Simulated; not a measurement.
input.yaml

```yaml
crystal:
  lattice:
    - [0.0, 3.1230327536, 3.1230327536]
    - [3.1230327536, 0.0, 3.1230327536]
    - [3.1230327536, 3.1230327536, 0.0]
  atoms:
    - { symbol: As, position: [0.125, 0.125, 0.125] }
    - { symbol: As, position: [0.875, 0.875, 0.875] }
hamiltonian:
  xc: revpbe
  pseudopotentials:
    kind: paw
    paw:
      As: "pseudopotentials/As.paw"
basis:
  ecutwfc: 420
  fft_grid_basis: typed
kpoints:
  mp_grid: { grid: [10, 10, 10], shift: [0, 0, 0] }
magnetization:
  spin_polarized: false
scf:
  occupations: { method: fermi_dirac, width: 0.1 }
  lower_state_search: "off"
output:
  stress: true
```

Terminal output

```
Engine: dft, aarch64-unknown-linux-gnu
Pseudopotentials: kind: paw
Pseudopotential: As, paw, valence charge 15, recommended cutoff 420 eV (normal) 
Functional definition: revPBE
  parameter kappa = 1.245
  parameter beta = 0.06672455060314922
  exchange = pbe_x(kappa = kappa, mu = beta*pi^2/3)
  correlation = pbe_c(beta = beta)
Crystal: 2 atoms, lattice volume = 60.920 Å³
Basis set: ecut = 420 eV, 1243 PW (Γ)
Bands: 19, of which v1, the nominal top of the filled ones, is band 15 counted from 1 (14 counted from 0)
Symmetry: 48 space group operations
Space group: Fd-3m (ITA 227), of the structure as read, at distance tolerance 3.9e-5 Å
k-points: 47 of 1000
Non-local potential: As, projectors of the file, l = 0: 2, l = 1: 2, l = 2: 3, l = 3: 1
PAW form: soft (Blöchl's): semilocal exchange-correlation on the pseudo side does not see the compensation charge
PAW frozen core: As, regenerated for the run's functional, and the local potential with it (the file was generated under x = pbe(κ = 0.804, μ = 0.2195149727645171), c = pbe(β = 0.06672455060314922))
PAW one-centre angular grid: As, 590 points (default); XC on 64 Gauss nodes
Initial density: superposition of atomic densities (neutral atoms: chi_scale 0, normalization atom), corrected by the library's trained network
Initial wavefunctions: pseudopotential atomic-orbital guess
Functional: x = revpbe(κ = 1.245, μ = 0.2195149727645171), c = pbe(β = 0.06672455060314922)
SCF iter   1: F=—  HF=-9720.017707 eV  |F-HF|=—  |Δ(HF+E_count)|=         —  Δρ=1.31e-3  dr2=1.09e-3  ethr=1.77e-3  ⟨swp⟩=5.3  Hψ=4091  notcnv=0
SCF iter   2: F=—  HF=-9720.018106 eV  |F-HF|=—  |Δ(HF+E_count)|=   4.00e-4  Δρ=3.66e-4  dr2=9.60e-5  ethr=3.64e-6  ⟨swp⟩=2.0  Hψ=1985  notcnv=0
SCF iter   3: F=—  HF=-9720.018164 eV  |F-HF|=—  |Δ(HF+E_count)|=   5.82e-5  Δρ=1.92e-4  dr2=5.10e-5  ethr=3.20e-7  ⟨swp⟩=2.0  Hψ=1611  notcnv=0
SCF iter   4: F=—  HF=-9720.018148 eV  |F-HF|=—  |Δ(HF+E_count)|=   1.69e-5  Δρ=6.73e-5  dr2=7.10e-6  ethr=1.70e-7  ⟨swp⟩=2.0  Hψ=1606  notcnv=0
SCF iter   5: F=—  HF=-9720.018153 eV  |F-HF|=—  |Δ(HF+E_count)|=   5.61e-6  Δρ=1.00e-5  dr2=1.54e-7  ethr=2.37e-8  ⟨swp⟩=3.0  Hψ=1650  notcnv=0
SCF iter   6: F=-9720.018153 eV  HF=-9720.018153 eV  |F-HF|=1.96e-10  |Δ(HF+E_count)|=   1.22e-7  Δρ=8.60e-7  dr2=7.55e-10  ethr=3.33e-10  ⟨swp⟩=4.4  Hψ=2962  notcnv=0
SCF 1 converged in 6 iterations: F = -9720.018153 eV  dr2 = 7.55e-10
SCF converged after 6 iterations
Free energy (F): -9720.018153 eV
Harris-Foulkes:  -9720.018153 eV  (|F-HF|=1.96e-10)
Internal energy: -9719.980826 eV  (E = F + TS)
E sigma→0 (E₀):  -9719.999490 eV
Entropy (-TS):   -0.037327 eV (-18.664 meV/atom)
Fermi energy:    6.223326 eV
--- Per-component energies (eV) ---
  E_band       = -589.441750
  E_kinetic    = 201.027075
  E_local      = -4138.231533  (includes V_loc(G=0)·N_el)
  E_nonlocal   = -1344.462285
  E_hartree    = 2188.417534
  E_xc         = -156.594000
  E_vxc        = -155.394493  (∫ρ·V_xc dr)
  E_paw        = -3675.594640  (= ΣΔE_a)
  E_vpaw       = 470.786142  (= ΣTr[D̂ρ^β])
  E_aug_tail   = 0.000014  (compensation charges beyond the density's cutoff)
  E_ewald      = -2794.206361
  E_core_change = -0.336629  (= ΣΔE_core)
  E_smearing   = -0.037327  (= −TS)
  E_closure    = -0.000000  (closes the sum)
  Σ components = -9720.018153   (vs F -9720.018153, Δ=0.00e0)
--- Stress (GPa, compression-positive) ---
       -1.720709       0.000000      -0.000000
       -0.000000      -1.720709       0.000000
        0.000000       0.000000      -1.720709
  P = ⅓ Tr σ = -1.7207 GPa (-17.207 kbar)
```

Run time: the revPBE equation of state behind this (2 atoms in its input) took 1.4 s of wall time on 2 threads of Arm Neoverse V1. The host was shared with other jobs. The program was a development build.
